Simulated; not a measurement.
A plane-wave DFT run (scalar-relativistic PAW potentials unless the input names others): input and command.

```yaml
crystal:
  lattice:
    - [3.5405880964, 0.0, 0.0]
    - [-1.7702940482, 3.0662392358, 0.0]
    - [0.0, 0.0, 4.3852703534]
  atoms:
    - { symbol: Xx, position: [0.3333333333, 0.6666666667, 0.75] }
    - { symbol: Li, position: [0.6666666667, 0.3333333333, 0.25] }
    - { symbol: Be, position: [0.0, 0.0, 0.0] }
    - { symbol: Be, position: [0.0, 0.0, 0.5] }
    - { symbol: B, position: [0.3333333333, 0.6666666667, 0.25] }
    - { symbol: B, position: [0.6666666667, 0.3333333333, 0.75] }
basis:
  ecutwfc: 420
kpoints:
  mp_grid: { grid: [12, 12, 8] }
hamiltonian:
  xc: pbesol
scf:
  occupations: { method: gaussian, width: 0.1 }
  max_iter: 100
output:
  forces: true
  eigenvalues: true
  stress: true
relax:
  adjacent_minimum: "off"
  f_tol: 0.01
  max_steps: 80
  cell: { stress_tol: 0.05 }
```

```bash
dft run input.yaml --threads 1 --pin off --max-ram 2560MiB --backend cpu --events-out ev --progress --plain --runs-dir out
```

**Question.** What will the program do with this input?

**Answer.** The program refuses it, because of an unknown element (crystal.atoms[0].symbol: "Li" → "Xx"). With the sound run's settings it is accepted.

Abridged log:
```
Error: YAML parse error: error: line 7 column 17: `Xx` is not an element symbol (H … Og, case-exact)
 --> <input>:7:17
  |
5 |     - [0.0, 0.0, 4.3852703534]
6 |   atoms:
7 |     - { symbol: Xx, position: [0.3333333333, 0.6666666667, 0.75] }
  |                 ^ `Xx` is not an element symbol (H … Og, case-exact)
8 |     - { symbol: Li, position: [0.6666666667, 0.3333333333, 0.25] }
9 |     - { symbol: Be, position: [0.0, 0.0, 0.0] }
  |
```